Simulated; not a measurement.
## Two states of OsO$_{2}$

```
Os O
1.0
     4.53877    0.00000    0.00000
     0.00000    4.53877    0.00000
     0.00000    0.00000    2.98357
Os O
2 4
Direct
  0.00000 0.00000 0.00000
  0.50000 0.50000 0.50000
  0.30400 0.30400 0.00000
  0.69600 0.69600 0.00000
  0.80400 0.19600 0.50000
  0.19600 0.80400 0.50000
```

Level: r2SCAN, with U_eff = 1.36 eV on Os d (all-electron-ortho-atomic projectors); 500 eV; 5×5×8 Γ-centred mesh; fermi-dirac occupations (width 0.1 eV); the program, fixed geometry.

State A: Os1 up, Os2 down (collinear spin). State B: no moments (collinear spin).

Task: Which state is lower, and how do they differ?

Result: State A is lower by 40.1 meV an atom at zero smearing; in free energy at this smearing B lies +34.6 meV an atom from A.

```tsv
state	free energy (meV/atom)	largest moment in a small sphere (μB)	net moment (μB/cell)	gap on mesh (eV)	pressure (GPa)	largest force (eV/Å)
A	0.0	0.78	0.00	metal	24.5	1.06
B	34.6	0.00	0.00	metal	19.1	0.86
```

Origin: a known structure type with other elements, at an estimated volume, so it need not be a known compound. Caveats: atoms or cell far from equilibrium.

Of two timed runs behind this (inputs of 6 atoms), the shorter took 2.4 min of wall time and the longer 2.6 min, on one thread (processor not recorded). The program was a development build.
